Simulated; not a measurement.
# Pr2TeO2, before and after

The cell of Pr2TeO2 is invented: species swapped into a database cell of Dy2NiAs2 (P6_3mc, No. 186), with Pr on the Dy sites, Te on the Ni sites and O on the As sites. Its size is a rough estimate.

start.cif

```cif
data_structure
_symmetry_space_group_name_H-M 'P 1'
_symmetry_Int_Tables_number 1
_cell_length_a 4.1428
_cell_length_b 4.1428
_cell_length_c 14.4089
_cell_angle_alpha 90.000
_cell_angle_beta 90.000
_cell_angle_gamma 120.000
_cell_volume 214.16
loop_
_atom_site_label
_atom_site_type_symbol
_atom_site_fract_x
_atom_site_fract_y
_atom_site_fract_z
_atom_site_occupancy
Pr1 Pr 0.33333 0.66667 0.11883 1
Pr2 Pr 0.66667 0.33333 0.61883 1
Pr3 Pr 0.33333 0.66667 0.85301 1
Pr4 Pr 0.66667 0.33333 0.35301 1
Te1 Te 0.00000 0.00000 0.49560 1
Te2 Te 0.00000 0.00000 0.99560 1
O1 O 0.33333 0.66667 0.48256 1
O2 O 0.66667 0.33333 0.98256 1
O3 O 0.00000 0.00000 0.23433 1
O4 O 0.00000 0.00000 0.73433 1
```

All numbers below come from DFT PBE, scalar-relativistic, plane waves, PAW, and for the lanthanide a 4f-in-core norm-conserving potential. Cutoff 660 eV, Gaussian smearing, Γ-centred meshes. Cell and atoms relax first on a coarse mesh, the cell is then made exact in the group found at 0.06 to 0.08 Å, and last on a converged mesh; the steps can't lower the symmetry of their start. No spin polarisation.

end.cif

```cif
data_structure
_symmetry_space_group_name_H-M 'P 1'
_symmetry_Int_Tables_number 1
_cell_length_a 3.9838
_cell_length_b 3.9838
_cell_length_c 15.7445
_cell_angle_alpha 90.000
_cell_angle_beta 90.000
_cell_angle_gamma 120.000
_cell_volume 216.40
loop_
_atom_site_label
_atom_site_type_symbol
_atom_site_fract_x
_atom_site_fract_y
_atom_site_fract_z
_atom_site_occupancy
Pr1 Pr 0.33333 0.66667 0.18573 1
Pr2 Pr 0.66667 0.33333 0.68573 1
Pr3 Pr 0.33333 0.66667 0.88409 1
Pr4 Pr 0.66667 0.33333 0.38409 1
Te1 Te 0.00000 0.00000 0.53340 1
Te2 Te 0.00000 0.00000 0.03340 1
O1 O 0.33333 0.66667 0.34750 1
O2 O 0.66667 0.33333 0.84750 1
O3 O 0.00000 0.00000 0.23361 1
O4 O 0.00000 0.00000 0.73361 1
```

The symmetry stays P6_3mc (No. 186). The volume per atom grows by 1.0 %, from 21.4 to 21.6 Å³. The shortest distance goes from 2.40 Å (Te–O) to 2.37 Å (Pr–O). The ratio c/a of the conventional cell changes by a factor of 1.14. The end is written in a standard setting, so origin, axes and order of atoms can differ from the start's.

| Property | Result |
| --- | --- |
| Volume per atom | 21.64 Å³ |
| Density | 6.77 g/cm³ |
| Formation energy | −2.509 eV/atom |
| Gap on the 12×12×4 mesh of the 10-atom cell | 0.57 eV |

Energies over the elements count from the elements' standard structures at the same level (O₂ as a molecule), with no fitted energy shifts.

The last run used Gaussian smearing of 0.02 eV. Spin–orbit coupling, which can matter for Te, is left out. Kohn–Sham gaps at this level usually fall short of measured ones. The missing spin–orbit coupling can work the other way here. The reference form of Te is held partly by dispersion forces, which this level lacks. Symmetry constrained the relaxation, so the result can be a saddle point. Another cell of the same search, in I4/mmm, lies 0.32 eV/atom lower, so this cell isn't the stable form at this level.

The lanthanide is trivalent by construction, without f bands, f moments or other valences. The reference runs of the other elements, and any phases without the lanthanide, used 420 eV, which shifts energies against them by under 10 meV/atom. The lanthanide's reference is the lowest of its hcp, dhcp and fcc cells.

Run times: 4 of the runs behind this (PBE cell relaxation; inputs of 5 to 10 atoms) took 2.3 to 9.3 min of wall time each, on one thread of Intel Xeon Platinum 8375C (Ice Lake). Launch command: `dft run input.yaml --threads 1 --pin off --max-ram 2816MiB --backend cpu --events-out ev --progress --plain --runs-dir out`. The hosts were shared, so the times are rough. The program was a development build.
